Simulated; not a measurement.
The calculation used an electronic-structure code, DFT PBE, scalar-relativistic, plane waves, PAW. All cells share a 420 eV cutoff and Γ-centred k meshes spaced at most about 0.3 Å⁻¹ (about 0.25 or finer for metals, 2π included). No spin polarisation.

Each guess is relaxed in cell and atoms at zero pressure, on a coarse mesh first where it starts far from rest and then on a converged one. The steps can't lower the symmetry of the start, but it can rise. Energies are static (0 K, no zero-point motion).

Two unrelaxed guesses for InGaTe3:

A.

```xyz
5
Lattice="5.4806 0.0000 0.0000 -2.7403 4.7463 0.0000 0.0000 0.0000 5.8690" Properties=species:S:1:pos:R:3 pbc="T T T"
In    0.0000    0.0000    0.0000
Ga    0.0000    0.0000    2.9345
Te    2.7403    0.0000    2.9345
Te   -1.3701    2.3732    2.9345
Te    1.3701    2.3732    2.9345
```

B.

```xyz
5
Lattice="5.6489 0.0000 0.0000 0.0000 5.6489 0.0000 0.0000 0.0000 5.6489" Properties=species:S:1:pos:R:3 pbc="T T T"
In    2.8244    2.8244    2.8244
Ga    0.0000    0.0000    0.0000
Te    2.8244    0.0000    0.0000
Te    0.0000    2.8244    0.0000
Te    0.0000    0.0000    2.8244
```

Question: Do they relax into the same structure? If not, which is lower?

Answer: No. B ends lower, by 74 meV/atom. A: P6/mmm at 30.5 Å³/atom → P6/mmm at 38.4 Å³/atom; B: Pm-3m at 36.1 Å³/atom → Pm-3m (cubic perovskite type) at 32.7 Å³/atom. Counting Te atoms around Ga and In (those within 1.25 times the shortest such distance or 1.15 times the sum of covalent radii; the shortest distance is added where it is long for a bond), the end of A has In 12 from 4.2 Å, Ga 6 from 3.2 Å and the end of B has In 12 from 3.9 Å, Ga 6. End of A. Conventional cell: a = 6.333 Å, c = 5.530 Å. In has 2 Ga at 2.76 Å; around Ga lie 2 In at 2.76 Å and 6 Te at 3.17 Å; Te has 4 Te at 3.17 Å and 2 Ga at 3.17 Å. End of B. Conventional cell: a = 5.470 Å. Around In lie 12 Te at 3.87 Å; Ga has 6 Te at 2.74 Å; Te is surrounded by 2 Ga at 2.74 Å, 4 In at 3.87 Å and 8 Te at 3.87 Å.

Ends held by symmetry can be saddle points. Neither end is the lowest form computed: that has space group R-3m (No. 166) and lies 22 meV/atom below the better end. Even the lowest of the cells shown lies +0.14 eV/atom against the elements. These runs have no spin–orbit coupling, which can matter for Te. Some candidate types were left out of the draw beforehand, so a known form may be missing.
